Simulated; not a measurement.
Input

```yaml
crystal:
  lattice:
    - [0.0, 2.504249195, 2.504249195]
    - [2.504249195, 0.0, 2.504249195]
    - [2.504249195, 2.504249195, 0.0]
  atoms:
    - { symbol: Fe, position: [0.125, 0.125, 0.125] }
    - { symbol: Fe, position: [0.875, 0.875, 0.875] }
hamiltonian:
  xc: blyp
  pseudopotentials:
    kind: paw
    paw:
      Fe: "pseudopotentials/Fe.paw"
basis:
  ecutwfc: 420
  fft_grid_basis: typed
kpoints:
  mp_grid: { grid: [12, 12, 12], shift: [0, 0, 0] }
magnetization:
  spin_polarized: false
scf:
  occupations: { method: fermi_dirac, width: 0.1 }
  lower_state_search: "off"
output:
  stress: true
  write_density: true
  write_potential: true
  elf: true
  volumetric_format: npy
```

Terminal output

```
Engine: dft, x86_64-unknown-linux-gnu
Pseudopotentials: kind: paw
Pseudopotential: Fe, paw, valence charge 16, recommended cutoff 420 eV (normal) 
Functional definition: BLYP
  parameter beta = 0.0042
  parameter a = 0.04918
  parameter b = 0.132
  parameter c = 0.2533
  parameter d = 0.349
  exchange = b88_x(beta = beta)
  correlation = lyp_c(a = a, b = b, c = c, d = d)
Crystal: 2 atoms, lattice volume = 31.410 Å³
Basis set: ecut = 420 eV, 609 PW (Γ), exchange–correlation on 48×48×48 points (8 copies of the dense FFT grid, shifted against one another)
Bands: 20, of which v1, the nominal top of the filled ones, is band 16 counted from 1 (15 counted from 0)
Symmetry: 48 space group operations
Space group: Fd-3m (ITA 227), of the structure as read, at distance tolerance 3.2e-5 Å
k-points: 72 of 1728
Non-local potential: Fe, projectors of the file, l = 0: 3, l = 1: 2, l = 2: 3, l = 3: 1
PAW form: soft (Blöchl's): semilocal exchange-correlation on the pseudo side does not see the compensation charge
PAW frozen core: Fe, regenerated for the run's functional, and the local potential with it (the file was generated under x = pbe(κ = 0.804, μ = 0.2195149727645171), c = pbe(β = 0.06672455060314922))
PAW one-centre angular grid: Fe, 590 points (default); XC on 64 Gauss nodes
Initial density: superposition of atomic densities (neutral atoms: chi_scale 0, normalization atom), corrected by the library's trained network
Initial wavefunctions: pseudopotential atomic-orbital guess
Functional: x = b88, c = lyp
SCF iter   1: F=—  HF=-8974.540063 eV  |F-HF|=—  |Δ(HF+E_count)|=         —  Δρ=3.32e-2  dr2=2.89e-1  ethr=1.77e-3  ⟨swp⟩=4.4  Hψ=5501  notcnv=0
SCF iter   2: F=—  HF=-8974.495989 eV  |F-HF|=—  |Δ(HF+E_count)|=   4.41e-2  Δρ=1.03e-2  dr2=4.24e-2  ethr=9.03e-4  ⟨swp⟩=2.0  Hψ=2190  notcnv=0
SCF iter   3: F=—  HF=-8974.487979 eV  |F-HF|=—  |Δ(HF+E_count)|=   8.01e-3  Δρ=4.34e-3  dr2=1.01e-2  ethr=1.33e-4  ⟨swp⟩=1.1  Hψ=1445  notcnv=0
SCF iter   4: F=—  HF=-8974.486354 eV  |F-HF|=—  |Δ(HF+E_count)|=   1.63e-3  Δρ=1.80e-3  dr2=7.12e-4  ethr=3.14e-5  ⟨swp⟩=2.0  Hψ=2024  notcnv=0
SCF iter   5: F=—  HF=-8974.486505 eV  |F-HF|=—  |Δ(HF+E_count)|=   1.50e-4  Δρ=4.38e-4  dr2=5.78e-5  ethr=2.23e-6  ⟨swp⟩=2.6  Hψ=1986  notcnv=0
SCF iter   6: F=—  HF=-8974.486542 eV  |F-HF|=—  |Δ(HF+E_count)|=   3.71e-5  Δρ=8.34e-5  dr2=1.32e-6  ethr=1.81e-7  ⟨swp⟩=2.0  Hψ=2002  notcnv=0
SCF iter   7: F=—  HF=-8974.486545 eV  |F-HF|=—  |Δ(HF+E_count)|=   3.51e-6  Δρ=2.52e-5  dr2=1.45e-7  ethr=4.14e-9  ⟨swp⟩=2.0  Hψ=2042  notcnv=0
SCF iter   8: F=-8974.486545 eV  HF=-8974.486545 eV  |F-HF|=9.46e-9  |Δ(HF+E_count)|=   1.62e-7  Δρ=3.46e-6  dr2=2.05e-9  ethr=3.13e-10  ⟨swp⟩=8.4  Hψ=9173  notcnv=0
SCF 1 converged in 8 iterations: F = -8974.486545 eV  dr2 = 2.05e-9
SCF converged after 8 iterations
Free energy (F): -8974.486545 eV
Harris-Foulkes:  -8974.486545 eV  (|F-HF|=9.46e-9)
Internal energy: -8974.395213 eV  (E = F + TS)
E sigma→0 (E₀):  -8974.440879 eV
Entropy (-TS):   -0.091332 eV (-45.666 meV/atom)
Fermi energy:    12.593315 eV
--- Per-component energies (eV) ---
  E_band       = -609.242475
  E_kinetic    = 709.757366
  E_local      = -5476.908373  (includes V_loc(G=0)·N_el)
  E_nonlocal   = 430.429929
  E_hartree    = 2312.169693
  E_xc         = -231.706077
  E_vxc        = -297.316921  (∫ρ·V_xc dr)
  E_paw        = -2753.417417  (= ΣΔE_a)
  E_vpaw       = -599.545982  (= ΣTr[D̂ρ^β])
  E_aug_tail   = 0.001666  (compensation charges beyond the density's cutoff)
  E_ewald      = -3964.741899
  E_core_change = 0.019898  (= ΣΔE_core)
  E_smearing   = -0.091332  (= −TS)
  E_closure    = 0.000000  (closes the sum)
  Σ components = -8974.486545   (vs F -8974.486545, Δ=0.00e0)
--- Stress (GPa, compression-positive) ---
       -4.956148       0.000000       0.000000
        0.000000      -4.956148       0.000000
       -0.000000       0.000000      -4.956148
  P = ⅓ Tr σ = -4.9561 GPa (-49.561 kbar)
--- Band table (eV; the first three rows and the last of 72) ---
  k-point 0: bands = ["-74.2019", "-73.9060", "-40.4752", "-40.4752", "-40.4752", "-39.9997", "-39.9997", "-39.9997", "6.3740", "10.1154", "10.1154", "10.3521", "10.3521", "10.3521", "12.2190", "12.2190", "12.2190", "13.6842", "13.6842", "26.1153"]
  k-point 1: bands = ["-74.1981", "-73.9097", "-40.4790", "-40.4790", "-40.4745", "-40.0011", "-39.9959", "-39.9959", "6.5081", "10.0411", "10.0411", "10.3588", "10.4605", "10.4605", "12.1526", "12.2101", "12.2101", "13.6835", "13.6835", "23.7898"]
  k-point 2: bands = ["-74.1871", "-73.9204", "-40.4892", "-40.4892", "-40.4728", "-40.0049", "-39.9858", "-39.9858", "6.9013", "9.9622", "9.9622", "10.3862", "10.6166", "10.6166", "11.9661", "12.2094", "12.2094", "13.6758", "13.6758", "21.3415"]
  k-point 71: bands = ["-74.0526", "-74.0526", "-40.5813", "-40.5813", "-40.2419", "-40.2419", "-39.8975", "-39.8975", "9.4429", "9.4429", "10.6847", "10.6847", "11.2622", "11.2622", "11.6314", "11.6314", "13.8798", "13.8798", "15.5408", "15.5408"]
```

Timing: the BLYP equation of state behind this (2 atoms in its input) took 2.1 s of wall time on 2 threads of Intel Xeon Platinum 8259CL (Skylake/Cascade Lake). The host was shared, so the time is rough. The program was a development build.
